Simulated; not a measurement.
**InTe (Fm-3m): equation of state with a fit in Python**

Where is the equilibrium volume of InTe (Fm-3m), and how stiff is it? A script is to give an equation of state with a fit; the system is InTe (Fm-3m).

All numbers are computed with an electronic-structure code, driven from Python. Level of theory: DFT LDA, plane waves, PAW.

### 1 The structure

Symmetry: Fm-3m, No. 225, cubic system. The conventional cell has a = 6.160 Å, b = 6.160 Å, c = 6.160 Å, α = 90.00°, β = 90.00°, γ = 90.00°. In (site symmetry m-3m) has 6 Te at 3.08 Å as nearest neighbours. Around Te (site symmetry m-3m) lie 6 In at 3.08 Å.

No structure file is read: the coordinates are typed or built in the script.

### 2 The code

run_eos.py reads:

```python
"""Equation of state of InTe."""

import dft as az
import numpy as np
from scipy.optimize import curve_fit

XC = "LDA"
SMEARING_WIDTH = 0.1
CUTOFF_EV = 500
MESH = (8, 8, 8)

vectors0 = np.array([
    [0.0, 3.08, 3.08],
    [3.08, 0.0, 3.08],
    [3.08, 3.08, 0.0],
])
sites = [
    ("In", (0.0, 0.0, 0.0)),
    ("Te", (0.5, 0.5, 0.5)),
]


def crystal_on(cell):
    crystal = az.Crystal(lattice=az.Lattice.of(cell))
    for symbol, position in sites:
        crystal = crystal.atom(symbol, position)
    return crystal

def vinet(v, e0, v0, b0, b1):
    eta = (v / v0) ** (1 / 3)
    return e0 + 2 * b0 * v0 / (b1 - 1) ** 2 * (2 - (5 + 3 * b1 * (eta - 1) - 3 * eta) * np.exp(-1.5 * (b1 - 1) * (eta - 1)))


def main() -> None:
    # uniform scaling of the cell
    volumes, energies, pressures = [], [], []
    for scale in np.linspace(0.94, 1.06, 7):
        cell = vectors0 * scale ** (1 / 3)
        setup = (
            crystal_on(cell).calculation()
            .functional(XC)
            .pseudopotentials("paw")
            .occupations(az.OccupationsMethod.FERMI_DIRAC, width=SMEARING_WIDTH)
            .basis(CUTOFF_EV)
            .kpoints(*MESH)  # the mesh must be finer for metals
            .stress()
        )
        r = setup.run(threads=1, pin="off").report
        volumes.append(abs(np.linalg.det(cell)) / len(sites))
        energies.append(r["free_energy_ev"] / len(sites))
        pressures.append(np.trace(r["stress_gpa"]) / 3)
        print(f"V = {volumes[-1]:8.4f} A^3/atom  F = {energies[-1]:.5f} eV/atom  P = {pressures[-1]:8.3f} GPa")

    guess = (min(energies), volumes[int(np.argmin(energies))], 0.5, 4.5)
    (e0, v0, b0, b1), _ = curve_fit(vinet, np.array(volumes), np.array(energies), p0=guess, maxfev=20000)
    print(f"Vinet fit: V0 = {v0:.4f} A^3/atom, B0 = {160.21766 * b0:.1f} GPa, B1 = {b1:.2f}")
    print("largest residual", round(1000 * float(np.abs(vinet(np.array(volumes), e0, v0, b0, b1) - energies).max()), 3), "meV/atom")


if __name__ == "__main__":
    main()
```

### 3 What the engine is handed

The engine receives this input (first run):

```yaml
crystal:
  lattice:
    - [0.0, 3.0171252148439294, 3.0171252148439294]
    - [3.0171252148439294, 0.0, 3.0171252148439294]
    - [3.0171252148439294, 3.0171252148439294, 0.0]
  atoms:
    - { symbol: In, position: [0.0, 0.0, 0.0] }
    - { symbol: Te, position: [0.5, 0.5, 0.5] }
basis:
  ecutwfc: 500.0
kpoints:
  mp_grid:
    grid: [8, 8, 8]
hamiltonian:
  xc: lda
  pseudopotentials:
    kind: paw
scf:
  occupations:
    method: fermi_dirac
    width: 0.1
output:
  stress: true
```

### 4 The run

Started as:

```sh
$ python run_eos.py
```

What it wrote:

```text
V =  27.4650 A^3/atom  F = -6142.46994 eV/atom  P =    2.028 GPa
V =  28.0494 A^3/atom  F = -6142.47502 eV/atom  P =    0.783 GPa
V =  28.6337 A^3/atom  F = -6142.47582 eV/atom  P =   -0.318 GPa
V =  29.2181 A^3/atom  F = -6142.47285 eV/atom  P =   -1.291 GPa
V =  29.8025 A^3/atom  F = -6142.46654 eV/atom  P =   -2.152 GPa
V =  30.3868 A^3/atom  F = -6142.45727 eV/atom  P =   -2.912 GPa
V =  30.9712 A^3/atom  F = -6142.44540 eV/atom  P =   -3.583 GPa
Vinet fit: V0 = 28.4577 A^3/atom, B0 = 52.3 GPa, B1 = 4.95
largest residual 0.002 meV/atom
```

Run time: 14 s. Hardware: 1 thread of Arm Neoverse V2, shared host; peak memory 0.47 GiB.

### 5 Inputs of later runs

The engine's inputs for some of the other runs:

Run 2, against run 1:

```diff
@@ -3,3 +3,3 @@
-    - [0.0, 3.0171252148439294, 3.0171252148439294]
-    - [3.0171252148439294, 0.0, 3.0171252148439294]
-    - [3.0171252148439294, 3.0171252148439294, 0.0]
+    - [0.0, 3.038373275575139, 3.038373275575139]
+    - [3.038373275575139, 0.0, 3.038373275575139]
+    - [3.038373275575139, 3.038373275575139, 0.0]
```

Run 3, against run 1:

```diff
@@ -3,3 +3,3 @@
-    - [0.0, 3.0171252148439294, 3.0171252148439294]
-    - [3.0171252148439294, 0.0, 3.0171252148439294]
-    - [3.0171252148439294, 3.0171252148439294, 0.0]
+    - [0.0, 3.0593282362081475, 3.0593282362081475]
+    - [3.0593282362081475, 0.0, 3.0593282362081475]
+    - [3.0593282362081475, 3.0593282362081475, 0.0]
```

Run 5, against run 1:

```diff
@@ -3,3 +3,3 @@
-    - [0.0, 3.0171252148439294, 3.0171252148439294]
-    - [3.0171252148439294, 0.0, 3.0171252148439294]
-    - [3.0171252148439294, 3.0171252148439294, 0.0]
+    - [0.0, 3.100397945445148, 3.100397945445148]
+    - [3.100397945445148, 0.0, 3.100397945445148]
+    - [3.100397945445148, 3.100397945445148, 0.0]
```

Lines on the test bed's own set-up are left out of the output.

### 6 Run by run

The 7 runs, in the order started:

| run | volume (Å³/atom) | energy from run 3 (meV/atom) | pressure (GPa) | SCF cycles | CPU time (s) |
| --- | --- | --- | --- | --- | --- |
| 1 | 27.465 | 5.89 | 2.03 | 6 | 1.8 |
| 2 | 28.049 | 0.81 | 0.78 | 6 | 1.7 |
| 3 | 28.634 | 0.00 | -0.32 | 6 | 1.7 |
| 4 | 29.218 | 2.97 | -1.29 | 7 | 1.8 |
| 5 | 29.802 | 9.28 | -2.15 | 6 | 1.7 |
| 6 | 30.387 | 18.55 | -2.91 | 6 | 1.9 |
| 7 | 30.971 | 30.42 | -3.58 | 7 | 2 |

Energies are free energies F = E - TS of the smeared occupations. 

### 7 What came out

```
                      quantity           value
                 runs compared               7
               range of energy  30.42 meV/atom
lowest point, volume (Å³/atom)          28.634
      equilibrium volume (fit)   28.46 Å³/atom
            bulk modulus (fit)          52 GPa
```

What this shows: A third-order Birch-Murnaghan fit through the 7 points (the script's own form differs a little) has its minimum at 28.46 Å³ an atom, 2.6 % below the typed cell, with a bulk modulus of 52 GPa and dB/dP = 5.0. From that minimum the energy rises by 6.1 meV an atom on the compressed side and 30.6 meV on the expanded side. Reading the output:
- The mesh is modest for a metal, so energies can be off by several to tens of meV an atom and pressures by half a GPa or more; differences at equal mesh fare better.
- Pressure is positive in compression.
